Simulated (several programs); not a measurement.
# What each method gives for Mg2Sn (antifluorite)

Measured values to be reproduced:
- volume: 25.8 Å³ an atom (from the lattice constants; cubic a; 300 K; a printed reference work on physical properties of semiconductors by crystal structure)

Mg2Sn built on the antifluorite prototype, relaxed with r2SCAN in the unnamed code, was computed with several methods. It is cubic, Fm-3m (No. 225); conventional cell a = 6.760 Å, 25.74 Å³ an atom. Around Sn lie 8 Mg at 2.93 Å; around Mg lie 4 Sn at 2.93 Å. Spin-unpolarised throughout.

```
Sn Mg
1.0
     0.00000    3.37994    3.37994
     3.37994    0.00000    3.37994
     3.37994    3.37994    0.00000
Sn Mg
1 2
Cartesian
  0.0000 0.0000 0.0000
  1.6900 1.6900 1.6900
  5.0699 5.0699 5.0699
```

Gaps and times are for a single point on this cell; volume and bulk modulus come from each method's own relaxation or energy curve at fixed shape. Times are rough, from shared hosts (AMD EPYC 9R45 96-Core Processor; Arm Neoverse N1; Arm Neoverse V2), and each method has its own mesh and cell size. PM6 (MOPAC), PM7 (MOPAC), GFN1-xTB (tblite) treat a cluster of cells at its zone centre, which samples few k points: where these miss a band edge, the gap comes out too large for that reason alone. Gaps from k meshes are read at a limited set of points (mesh, symmetry points, PBE's band edges), so each method's own least gap may be somewhat smaller. xTB and the PM methods were fitted mostly to molecules, and can miss a solid's gap by electronvolts. Minimal bases can be far off for gaps. Times of the plane-wave ladder aren't listed, since it ran on unlike processors and cards. d marks a direct gap, i an indirect one (no mark: not told apart), a dash a value that wasn't computed or didn't pass its checks.

```
                              method              kind      gap (eV)  own volume (Å³/atom)  bulk modulus (GPa)  atoms computed  processor time
                              PBEsol         semilocal             –                 25.58                   –               3               –
light PBE (260 eV and a coarse mesh)  light plane-wave  overlap 0.10                     –                   –               3          0.79 s
                                 LDA         semilocal  overlap 0.19                 24.67                   –               3               –
                                 PBE         semilocal  overlap 0.15                 26.37                  41               3               –
                   GFN1-xTB (tblite)     tight binding             0                 26.12                  41         cluster               –
                              r2SCAN         semilocal        0.19 i                 25.74                  46               3               –
                         PM6 (MOPAC)    semi-empirical          1.93                     –                   –         cluster               –
                         PM7 (MOPAC)    semi-empirical          2.74                     –                   –         cluster               –
              PBE/single zeta (GPAW)       small basis  overlap 0.37                     –                   –               3               –
                      PBE/SZV (CP2K)       small basis  overlap 1.68                     –                   –               3               –
                     PBE/DZVP (CP2K)       small basis  overlap 0.44                     –                   –               3               –
                             PBE+SOC         semilocal  overlap 0.31                     –                   –               3               –
                                PBE0            hybrid        0.82 i                     –                   –               3               –
                               HSE06            hybrid        0.20 i                 25.78                   –               3               –
```

Against HSE06 (0.20 eV) and with closed or daggered gaps left aside, the nearest gap at the points sampled is that of r2SCAN (-0.01 eV) and the farthest that of PM7 (MOPAC) (+2.54 eV). HSE06 is only a yardstick of convenience, and nearness to it can be luck.

Volumes against r2SCAN's: PBEsol -0.6 %, LDA -4.2 %, PBE +2.4 %, GFN1-xTB (tblite) +1.5 %, HSE06 +0.1 %.

Runs without a result: GFN2-xTB (tblite) (single point).

With PBE the bands overlap or touch, or nearly. Semilocal functionals can close a real gap, so this doesn't show a metal; small gaps of other methods may in turn close between the points read or with spin-orbit coupling, and the solid may be a semimetal.

Comparison with experiment:
- Volume, measured 25.8 Å³ an atom: PBEsol -0.8 %, LDA -4.4 %, PBE +2.2 %, GFN1-xTB (tblite) +1.2 %, r2SCAN -0.2 %, HSE06 -0.1 %.
The calculations are for a static lattice; samples hold vibrations, temperature and, in optical gaps, excitons. A measured value is shown where most reports agree with it, and only for the quantities listed.

Only the rows marked +SOC include spin-orbit coupling.
